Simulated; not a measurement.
**EuF2 (fluorite): zero-pressure volume and bulk modulus with rPW86-PBE + rVV10**

The task here is to estimate one member of a computed series from the others.

Computed with an electronic-structure code (DFT rPW86-PBE + rVV10 with U = 6 eV on Eu 4f, scalar-relativistic, plane waves, PAW, unless a step's input says otherwise).

2 further runs of the same task are left out: 2 set aside as unsound or not needed.

### The starting structure

Symmetry: Fm-3m, No. 225, cubic system. The conventional cell has a = 5.796 Å, b = 5.796 Å, c = 5.796 Å, α = 90.00°, β = 90.00°, γ = 90.00°. Eu (site symmetry m-3m) is surrounded by 8 F at 2.51 Å. Around F (site symmetry -43m) lie 4 Eu at 2.51 Å.

Coordinates:

```cif
data_structure
_symmetry_space_group_name_H-M 'Fm-3m'
_symmetry_Int_Tables_number 225
_cell_length_a 5.7960
_cell_length_b 5.7960
_cell_length_c 5.7960
_cell_angle_alpha 90.000
_cell_angle_beta 90.000
_cell_angle_gamma 90.000
_cell_volume 194.71
loop_
_atom_site_label
_atom_site_type_symbol
_atom_site_symmetry_multiplicity
_atom_site_Wyckoff_symbol
_atom_site_fract_x
_atom_site_fract_y
_atom_site_fract_z
_atom_site_occupancy
Eu1 Eu 4 a 0.00000 0.00000 0.00000 1
F1 F 8 c 0.25000 0.75000 0.75000 1
```

An earlier run on this cell at PBE+U (U_eff = 6 eV on Eu 4f) gave 4.24 GPa at 16.226 Å³/atom (8×8×8 mesh), mesh gap 2.52 eV, moments in the atoms' spheres Eu 6.77 μB. The cell is compressed at this level.

The first run:

Contents of input.yaml:

```yaml
crystal:
  lattice:
    - [0.0, 2.897999016, 2.897999016]
    - [2.897999016, 0.0, 2.897999016]
    - [2.897999016, 2.897999016, 0.0]
  atoms:
    - { symbol: Eu, position: [0.0, 0.0, 0.0], spin: 7.44 }
    - { symbol: F, position: [0.25, 0.25, 0.25] }
    - { symbol: F, position: [0.75, 0.75, 0.75] }
basis:
  ecutwfc: 420
  ecutrho_ratio: 4
kpoints:
  mp_grid: { grid: [8, 8, 8] }
hamiltonian:
  xc: { exchange: rpw86, correlation: pbe }
  dispersion: rvv10
  hubbard: { sites: [{ species: Eu, l: f, u_eff: 6.0 }] }
scf:
  occupations: { method: gaussian, width: 0.05 }
  lower_state_search: "off"
output:
  forces: true
  stress: true
  eigenvalues: true
  populations: true
  hubbard: { sites: [{ species: Eu, l: f }] }
magnetization:
  spin_polarized: true
checkpoint:
  read: start.run
  write: ck
  compress: false
  write_wavefunctions: false
  write_every: 100000
```

start.run holds the state of a PBE+U run on this cell.

Launch:

```sh
$ dft run input.yaml --threads 4 --pin off --max-ram 6144MiB --backend cpu --events-out ev --progress --plain --runs-dir out
```

Among the steps run: At the given cell; Stepping to 16.536 Å³/atom; Stepping to 16.809 Å³/atom; Volume × 0.98 of the new zero; Volume × 1.02 of the new zero; Volume × 0.96 of the new zero; Volume × 1.04 of the new zero.

One table of the session follows, with a row left open; its other results are not shown here.

It belongs to the step «Energy and pressure against volume». 

```
volume (Å³/atom)  energy (meV/atom)  pressure (GPa)
          16.136               6.69            3.36
          16.472               1.60            1.58
          16.809               0.00            0.00
          17.145                  ?               ?
          17.481               5.68           -2.66
```

Q: Estimate the row for volume (Å³/atom) = 17.145 from the others.

Worked estimate for «energy (meV/atom)». A straight line through the neighbours (16.809, 0.00) and (17.481, 5.68) gives 0.00 + (5.68 − 0.00) × (17.145 − 16.809) / (17.481 − 16.809) = 2.84; a parabola fitted to 3 rows on both sides gives 1.36.

**Answer.** energy (meV/atom): 1.37; pressure (GPa): -1.41. In «energy (meV/atom)» the line misses by +1.47 and the parabola by -0.01.

Caveats from the session: Warnings in the runs' records: stability check not made.

Cost: 8 of the runs behind this (inputs of 3 atoms) took 1.2 to 2.8 s of wall time each (median 2.6 s), on 4 threads of Arm Neoverse V2. The hosts were shared, and the program was a development build.
